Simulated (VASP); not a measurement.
# AlFe in VASP: relaxation of the atoms with LDA

Aim: the relaxation of the atoms of AlFe with LDA.

Program: VASP 6.6.1. These are calculated values, not measurements. Logs are shortened: lines on timing, memory, paths and dates and some standing lists are left out, and cuts for length are marked.

### Step 1. The structure

The cell holds a slab with vacuum, 12 atoms: a = 2.813 Å, b = 3.978 Å, c = 23.946 Å, α = 90.00°, β = 90.00°, γ = 90.00°.

The cell was built by a generator and needn't be a form met in nature.

### Step 2. Relaxation of the atoms, LDA

Contents of INCAR:

```
  ALGO = Normal
  DIPOL = 0.5 0.5 0.500
  EDIFF = 1E-6
  EDIFFG = -0.01
  ENCUT = 520
  GGA = CA
  IBRION = 2
  IDIPOL = 3
  ISIF = 2
  ISMEAR = 1
  KPAR = 4
  LASPH = T
  LCHARG = F
  LDIPOL = T
  LREAL = F
  LWAVE = F
  NELM = 120
  NSW = 90
  PREC = Accurate
  SIGMA = 0.1
```

Contents of KPOINTS:

```
k-points
0
Gamma
  14 10 1
```

Contents of POSCAR:

```
AlFe
1.0
    2.8131200000      0.0000000000      0.0000000000
    0.0000000000      3.9783524400      0.0000000000
    0.0000000000      0.0000000000     23.9458650000
Fe Al
6 6
Direct
    0.0000000000      0.0000000000      0.2923260400
    0.0000000000      0.5000000000      0.3753964500
    0.0000000000      0.0000000000      0.4584668600
    0.0000000000      0.5000000000      0.5415331400
    0.0000000000      0.0000000000      0.6246035500
    0.0000000000      0.5000000000      0.7076739600
    0.5000000000      0.5000000000      0.2923260400
    0.5000000000      0.0000000000      0.3753964500
    0.5000000000      0.5000000000      0.4584668600
    0.5000000000      0.0000000000      0.5415331400
    0.5000000000      0.5000000000      0.6246035500
    0.5000000000      0.0000000000      0.7076739600
```

Potentials or basis: VASP PAW LDA potentials, release 64 (Fe, Al).

Command:

```bash
cat potpaw_LDA.64/Fe/POTCAR potpaw_LDA.64/Al/POTCAR > POTCAR
mpirun -np 4 vasp_std > vasp.out
```

OUTCAR:

```text
EDIFF = 1E-6
   EDIFFG = -0.01
   ENCUT = 520
   GGA = CA
   IBRION = 2
   ISIF = 2
   ISMEAR = 1
   LASPH = T
   LREAL = F
   NELM = 120
   NSW = 90
   PREC = Accurate

 ion  position               nearest neighbor table
   1  0.000  0.000  0.292-   7 2.44   7 2.44   7 2.44   7 2.44   8 2.44   8 2.44   2 2.81   2 2.81

   2  0.000  0.500  0.375-   8 2.44   8 2.44   8 2.44   8 2.44   7 2.44   7 2.44   9 2.44   9 2.44
                             1 2.81   1 2.81   3 2.81   3 2.81
   3  0.000  0.000  0.458-  10 2.44  10 2.44   9 2.44   9 2.44   9 2.44   9 2.44   8 2.44   8 2.44
                             4 2.81   4 2.81   2 2.81   2 2.81
   4  0.000  0.500  0.542-   9 2.44   9 2.44  10 2.44  10 2.44  10 2.44  10 2.44  11 2.44  11 2.44
                             3 2.81   3 2.81   5 2.81   5 2.81
   5  0.000  0.000  0.625-  11 2.44  11 2.44  11 2.44  11 2.44  12 2.44  12 2.44  10 2.44  10 2.44
                             6 2.81   6 2.81   4 2.81   4 2.81
   6  0.000  0.500  0.708-  12 2.44  12 2.44  12 2.44  12 2.44  11 2.44  11 2.44   5 2.81   5 2.81

   7  0.500  0.500  0.292-   1 2.44   1 2.44   1 2.44   1 2.44   2 2.44   2 2.44   8 2.81   8 2.81

   8  0.500  0.000  0.375-   2 2.44   2 2.44   2 2.44   2 2.44   1 2.44   1 2.44   3 2.44   3 2.44
                             7 2.81   7 2.81   9 2.81   9 2.81
   9  0.500  0.500  0.458-   4 2.44   4 2.44   3 2.44   3 2.44   3 2.44   3 2.44   2 2.44   2 2.44
                            10 2.81  10 2.81   8 2.81   8 2.81
  10  0.500  0.000  0.542-   3 2.44   3 2.44   4 2.44   4 2.44   4 2.44   4 2.44   5 2.44   5 2.44
                             9 2.81   9 2.81  11 2.81  11 2.81
  11  0.500  0.500  0.625-   5 2.44   5 2.44   5 2.44   5 2.44   6 2.44   6 2.44   4 2.44   4 2.44
                            12 2.81  12 2.81  10 2.81  10 2.81
  12  0.500  0.000  0.708-   6 2.44   6 2.44   6 2.44   6 2.44   5 2.44   5 2.44  11 2.81  11 2.81

  LATTYP: Found a simple orthorhombic cell.
 ALAT       =     2.8131200000
 B/A-ratio  =     1.4142135565
 C/A-ratio  =     8.5122088642

  Lattice vectors:

 A1 = (   2.8131200000,   0.0000000000,   0.0000000000)
 A2 = (   0.0000000000,   3.9783524400,   0.0000000000)
 A3 = (   0.0000000000,   0.0000000000,  23.9458650000)

Analysis of symmetry for initial positions (statically):
=====================================================================
 Subroutine PRICEL returns:
 Original cell was already a primitive cell.

 Routine SETGRP: Setting up the symmetry group for a
 simple orthorhombic supercell.

 Subroutine GETGRP returns: Found  8 space group operations
 (whereof  4 operations were pure point group operations)
 out of a pool of  8 trial point group operations.

The static configuration has the point symmetry C_2v.
[... 168 lines left out ...]
 Methfessel and Paxton  Order N= 1 SIGMA  =   0.10
  energy-cutoff  :      520.00
  volume of cell :      267.99
 maximum number of plane-waves:      7252
 NGX is ok and might be reduce to    24
   NGX = 11   NGY = 15   NGZ = 89

--------------------------------------- Ionic step        1  -------------------------------------------

 number of electron      66.0000050 magnetization

 Free energy of the ion-electron system (eV)
  ---------------------------------------------------
  ext. energy  EPLUGINS =         0.00000000
  ---------------------------------------------------
  free energy    TOTEN  =       -81.94101438 eV

  energy without entropy =      -81.94184679  energy(sigma->0) =      -81.94129185

------------------------ aborting loop because EDIFF is reached ----------------------------------------

  FORCE on cell =-STRESS in cart. coord.  units (eV):
  Direction    XX          YY          ZZ          XY          YZ          ZX
  --------------------------------------------------------------------------------------
  -------------------------------------------------------------------------------------
  Total       -4.2215302     -3.8070314     -0.6834923      0.0000000      0.0000000      0.0000000
  in kB      -25.2382037    -22.7601436     -4.0862238      0.0000000      0.0000000      0.0000000
  external PRESSURE =     -17.3615237 kB  Pullay stress =       0.0000000 kB
[... 119 lines left out ...]
  FREE ENERGIE OF THE ION-ELECTRON SYSTEM (eV)
  ---------------------------------------------------
  free  energy   TOTEN  =       -81.9646281798 eV

  energy  without entropy=      -81.9634281380  energy(sigma->0) =      -81.96422817

[... ionic steps 4 to 12 ...]

--------------------------------------- Ionic step       13  -------------------------------------------

 number of electron      66.0000026 magnetization

------------------------ aborting loop because EDIFF is reached ----------------------------------------
[... 87 lines left out ...]
--------------------------------------- Ionic step       15  -------------------------------------------

 number of electron      66.0000024 magnetization

 dipolmoment           0.000000      0.000000      0.000000 electrons x Angstroem

 Free energy of the ion-electron system (eV)
  ---------------------------------------------------
  ext. energy  EPLUGINS =         0.00000000
  ---------------------------------------------------
  free energy    TOTEN  =       -81.98817848 eV

  energy without entropy =      -81.98934125  energy(sigma->0) =      -81.98856607

 E-fermi :   1.8075     XC(G=0):  -7.2474

 val. band max:        1.8057791813   @ k =   0.4286   0.4000   0.0000
 cond. band min:       1.8083757132   @ k =   0.4286   0.5000   0.0000
 fundamental gap:      0.0025965319
 Fermi energy:         1.8075310038

 k-point     1 :       0.0000    0.0000    0.0000
  band No.  band energies     occupation
      1      -8.5676      2.00000
      2      -7.8709      2.00000
      3      -6.7389      2.00000
      4      -5.4923      2.00000
      5      -4.1025      2.00000
      6      -3.2544      2.00000
[... 1021 lines left out ...]
     39       3.1647     -0.00000
     40       3.2732     -0.00000

 [... further k-points ...]

------------------------ aborting loop because EDIFF is reached ----------------------------------------

 vacuum level on the upper side and lower side of the slab       (xc-potential included)        -0.178        -0.178

  FORCE on cell =-STRESS in cart. coord.  units (eV):
  Direction    XX          YY          ZZ          XY          YZ          ZX
  --------------------------------------------------------------------------------------
  -------------------------------------------------------------------------------------
  Total       -4.8493093     -3.6367797      0.0856616      0.0000000      0.0000000      0.0000000
  in kB      -28.9913491    -21.7423026      0.5121233      0.0000000      0.0000000      0.0000000
  external PRESSURE =     -16.7405095 kB  Pullay stress =       0.0000000 kB
[... 27 lines left out ...]
  FREE ENERGIE OF THE ION-ELECTRON SYSTEM (eV)
  ---------------------------------------------------
  free  energy   TOTEN  =       -81.9881784809 eV

  energy  without entropy=      -81.9893412539  energy(sigma->0) =      -81.98856607

 reached required accuracy - stopping structural energy minimisation

 vacuum level on the upper side and lower side of the slab         6.594         6.594
```

CONTCAR:

```text
AlFe
   1.00000000000000
     2.8131200000000001    0.0000000000000000    0.0000000000000000
     0.0000000000000000    3.9783524400000001    0.0000000000000000
     0.0000000000000000    0.0000000000000000   23.9458650000000013
  Fe              Al
     6     6
Direct
     0.0000000000000000    0.0000000000000000    0.2963713208551732
     0.0000000000000000    0.5000000000000000    0.3733121819556434
     0.0000000000000000    0.0000000000000000    0.4599716360690158
     0.0000000000000000    0.5000000000000000    0.5400283639309842
     0.0000000000000000    0.0000000000000000    0.6266878180443567
     0.0000000000000000    0.5000000000000000    0.7036286791448269
     0.5000000000000000    0.5000000000000000    0.2885597189383344
     0.5000000000000000    0.0000000000000000    0.3779411765554366
     0.5000000000000000    0.5000000000000000    0.4571114629524522
     0.5000000000000000    0.0000000000000000    0.5428885370475479
     0.5000000000000000    0.5000000000000000    0.6220588234445632
     0.5000000000000000    0.0000000000000000    0.7114402810616655

  0.00000000E+00  0.00000000E+00  0.00000000E+00
  0.00000000E+00  0.00000000E+00  0.00000000E+00
  0.00000000E+00  0.00000000E+00  0.00000000E+00
  0.00000000E+00  0.00000000E+00  0.00000000E+00
  0.00000000E+00  0.00000000E+00  0.00000000E+00
  0.00000000E+00  0.00000000E+00  0.00000000E+00
  0.00000000E+00  0.00000000E+00  0.00000000E+00
  0.00000000E+00  0.00000000E+00  0.00000000E+00
  0.00000000E+00  0.00000000E+00  0.00000000E+00
  0.00000000E+00  0.00000000E+00  0.00000000E+00
  0.00000000E+00  0.00000000E+00  0.00000000E+00
  0.00000000E+00  0.00000000E+00  0.00000000E+00
```

Wall time 19 min (4 MPI ranks of AMD EPYC 9R45 (Zen 5), shared host); peak memory 0.54 GiB.

What came out:

| Quantity | Value |
| --- | --- |
| Free energy | -81.9882 eV |
| Energy gained by relaxing | 3.9 meV/atom |
| Ionic steps | 15 |
| Largest force after relaxing | 0.008 eV/Å |
| Band gap on the k mesh | none (metal or under the smearing width) |

Forces on the atoms (eV/Å):
```
Fe   0.000  0.000 -0.001
Fe   0.000  0.000 -0.006
Fe   0.000  0.000 -0.004
Fe   0.000  0.000  0.004
Fe   0.000  0.000  0.006
Fe   0.000  0.000  0.001
Al   0.000  0.000 -0.008
Al   0.000  0.000  0.000
Al   0.000  0.000  0.001
Al   0.000  0.000 -0.001
Al   0.000  0.000  0.000
Al   0.000  0.000  0.008
```

The path:
```csv
step,energy change (eV),largest force (eV/Å),pressure (GPa)
1,0.0000,0.2993,-1.74
2,-0.0145,0.2074,-1.72
3,-0.0236,0.1649,-1.66
4,-0.0298,0.1102,-1.66
5,-0.0318,0.1697,-1.64
6,-0.0366,0.1401,-1.64
7,-0.0390,0.1615,-1.65
8,-0.0430,0.1216,-1.63
9,-0.0466,0.0292,-1.57
10,-0.0467,0.0327,-1.57
11,-0.0469,0.0212,-1.58
12,-0.0469,0.0296,-1.58
13,-0.0471,0.0145,-1.61
14,-0.0471,0.0114,-1.63
15,-0.0472,0.0079,-1.67
```

Final structure:
```yaml
crystal:
  lattice:
    - [2.81312, 0.00000, 0.00000]
    - [0.00000, 3.97835, 0.00000]
    - [0.00000, 0.00000, 23.94587]
  atoms:
    - { symbol: Fe, position: [0.00000, 0.00000, 0.29637] }
    - { symbol: Fe, position: [0.00000, 0.50000, 0.37331] }
    - { symbol: Fe, position: [0.00000, 0.00000, 0.45997] }
    - { symbol: Fe, position: [0.00000, 0.50000, 0.54003] }
    - { symbol: Fe, position: [0.00000, 0.00000, 0.62669] }
    - { symbol: Fe, position: [0.00000, 0.50000, 0.70363] }
    - { symbol: Al, position: [0.50000, 0.50000, 0.28856] }
    - { symbol: Al, position: [0.50000, 0.00000, 0.37794] }
    - { symbol: Al, position: [0.50000, 0.50000, 0.45711] }
    - { symbol: Al, position: [0.50000, 0.00000, 0.54289] }
    - { symbol: Al, position: [0.50000, 0.50000, 0.62206] }
    - { symbol: Al, position: [0.50000, 0.00000, 0.71144] }
```
